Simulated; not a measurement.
## Lu₃SnB single point

input.yaml

```yaml
crystal:
  lattice:
    - [4.90796461, 0.09590358, 0.00543292]
    - [0.09590358, 4.85707693, 0.11312221]
    - [0.00543292, 0.11312221, 4.83111943]
  atoms:
    - { symbol: B, position: [0.47704, 0.530984, 0.511678] }
    - { symbol: Sn, position: [0.007212, 0.986997, 0.999182] }
    - { symbol: Lu, position: [0.996145, 0.448613, 0.464449] }
    - { symbol: Lu, position: [0.546777, 0.026316, 0.550502] }
    - { symbol: Lu, position: [0.500788, 0.53311, 0.949991] }
kpoints:
  mp_grid: { grid: [4, 4, 4], shift: [0.5, 0.5, 0.0] }
magnetization:
  spin_polarized: false
scf:
  occupations: { method: fermi_dirac }
  lower_state_search: "off"
  max_iter: 200
hamiltonian:
  pseudopotentials: { kind: paw }
  xc: lda
basis:
  ecutwfc: 420
  fft_grid_basis: typed
output:
  forces: true
  stress: true
  eigenvalues: true
  bader: true
  populations: true
  elf: true
  write_potential: true
  volumetric_format: npy
  dos:
    e_range: [-12, 8]
    de: 0.05
    projected: { site_lists: { B: [B], Lu: [Lu], Sn: [Sn] } }
checkpoint:
  read: saved_state
```

The saved state is an earlier solution for the same cell, perhaps on another mesh. 

Output (shortened):

```
SCF iter   1: F=—  Δρ=1.15e-3  dr2=1.50e-3
SCF iter   2: F=—  Δρ=6.47e-4  dr2=5.06e-4
SCF iter   3: F=—  Δρ=2.89e-4  dr2=8.89e-5
SCF iter   4: F=—  Δρ=1.69e-4  dr2=3.51e-5
SCF iter   5: F=—  Δρ=4.86e-5  dr2=4.79e-6
SCF iter   6: F=—  Δρ=3.00e-5  dr2=1.19e-6
SCF iter   7: F=—  Δρ=1.89e-5  dr2=3.38e-7
SCF iter   8: F=-49509.6744 eV  Δρ=5.90e-6  dr2=4.27e-8
Free energy (F): -49509.6744 eV
Harris-Foulkes:  -49509.6744 eV  (|F-HF|=1.62e-9)
Internal energy: -49509.6233 eV  (E = F + TS)
E sigma→0 (E₀):  -49509.6488 eV
Entropy (-TS):   -0.0510 eV (-10.207 meV/atom)
Fermi energy:    13.1416 eV
--- Per-component energies (eV) ---
  E_band       = -64.6445
  E_kinetic    = 1499.2482
  E_local      = -21705.5964  (includes V_loc(G=0)·N_el)
  E_nonlocal   = 1748.5000
  E_hartree    = 9317.8700
  E_xc         = -1060.8984
  E_vxc        = -911.5400  (∫ρ·V_xc dr)
  E_paw        = -25479.9743  (= ΣΔE_a)
  E_vpaw       = 669.0003  (= ΣTr[D̂ρ^β])
  E_aug_tail   = 0.0000  (compensation charges beyond the density's cutoff)
  E_ewald      = -13836.1991
  E_core_change = 7.4266  (= ΣΔE_core)
  E_smearing   = -0.0510  (= −TS)
--- Forces (eV/Å), atoms counted from 1 ---
  atom   1  B      0.6952    -0.6617    -2.5095
  atom   2  Sn    -0.0616     0.2450     0.0437
  atom   3  Lu     0.2317     1.1692     0.1529
  atom   4  Lu    -0.7710    -0.3825    -1.4415
  atom   5  Lu    -0.0943    -0.3700     3.7544
--- Stress (GPa, compression-positive) ---
       -6.6381      -0.5695       0.3236
       -0.5695      -3.4472      -1.8257
        0.3236      -1.8257       2.1807
  P = ⅓ Tr σ = -2.6349 GPa (-26.349 kbar)
--- Löwdin populations: 5 sites ---
  site symbol       q [e]
     0      B      3.6965
     1     Sn     14.3085
     2     Lu     24.5841
     3     Lu     24.6340
     4     Lu     24.6670
  spilling = 0.0012 (of n_electrons = 92.0000)
```

Origin: a known structure type with other elements, at an estimated volume, so it need not be a known compound. Caveats: the k mesh is coarse if the cell is a metal; atoms or cell far from equilibrium.

The run behind this (5 atoms in its input) took 68 s on one thread (processor not recorded). The program was a development build.
